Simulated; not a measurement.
## Relaxing RbRu2

Level of theory: DFT PBE, scalar-relativistic, plane waves, PAW. Cutoff 420 eV, Γ-centred k mesh, Gaussian smearing, no spin polarisation in the final step.

The start puts RbRu2 on the 2H molybdenite structure type (P6_3/mmc, No. 194), with Rb in place of Mo, Ru in place of S, at a guessed volume.

```
Rb Ru
1.0
     3.34285    0.00000    0.00000
    -1.67143    2.89500    0.00000
     0.00000    0.00000   13.00233
Rb Ru
2 4
Direct
  0.33333 0.66667 0.25000
  0.66667 0.33333 0.75000
  0.33333 0.66667 0.62750
  0.66667 0.33333 0.12750
  0.33333 0.66667 0.87250
  0.66667 0.33333 0.37250
```

Steps on the 6×6×2 mesh (6 atoms). 11 of 16 steps are shown, and the free energy counts from the last. Trial steps that were taken back and renewals of the plane-wave basis can be among the rows.

```
step  ΔF (meV/atom) V (Å³/atom) P (GPa) largest force component (eV/Å)
   1         2511.4        20.97     8.28                           3.347
   2         2067.1        20.86     0.14                           3.685
   4          915.7        19.60    -4.26                           4.232
   5          441.8        19.15     1.87                           1.292
   6          284.0        19.34     3.22                           0.279
   8           52.0        18.51     3.06                           0.252
   9           20.9        18.76     2.67                           0.078
  11           17.6        19.24     0.00                           0.084
  13            3.9        19.21     1.16                           0.011
  15            0.1        19.59    -0.09                           0.001
  16            0.0        19.59    -0.10                           0.001
```

Steps on the 12×12×4 mesh (6 atoms). 4 of 5 steps are shown, and the free energy counts from the last.

```json
{"step": "1", "ΔF (meV/atom)": "2.4", "V (Å³/atom)": "19.59", "P (GPa)": "-0.05", "largest force component (eV/Å)": "0.351"}
{"step": "2", "ΔF (meV/atom)": "1.3", "V (Å³/atom)": "19.11", "P (GPa)": "0.77", "largest force component (eV/Å)": "0.175"}
{"step": "3", "ΔF (meV/atom)": "0.0", "V (Å³/atom)": "19.39", "P (GPa)": "-0.05", "largest force component (eV/Å)": "0.000"}
{"step": "5", "ΔF (meV/atom)": "0.0", "V (Å³/atom)": "19.38", "P (GPa)": "0.00", "largest force component (eV/Å)": "0.000"}
```

A final relaxation ran on a 12×12×4 mesh. The relaxed crystal, P6_3/mmc (No. 194):

Space group P6_3/mmc (No. 194). a = 2.889 Å, b = 2.889 Å, c = 16.091 Å, α = 90.00°, β = 90.00°, γ = 120.00°
| atom | site | symmetry | x | y | z |
| --- | --- | --- | --- | --- | --- |
| Rb | 2c | -6m2 | 0.3333 | 0.6667 | 0.2500 |
| Ru | 4f | 3m. | 0.3333 | 0.6667 | 0.5604 |

For RbRu2, the volume per atom is 19.38 Å³. The density is 8.21 g/cm³. The energy over the elements is 1.18 eV/atom and the gap on the 12×12×4 mesh is 0 eV (a metal).

Formation energies are uncorrected and refer to the elements' standard structures at the same level.

The final run used a 12×12×4 mesh on its 6-atom cell and 0.10 eV smearing. The k mesh leaves about 4 meV/atom of noise in metals.

A later test with randomly moved atoms came back to it.

Cost: 5 runs of about 10 core-minutes in all, on Arm Neoverse V2 (shared hosts).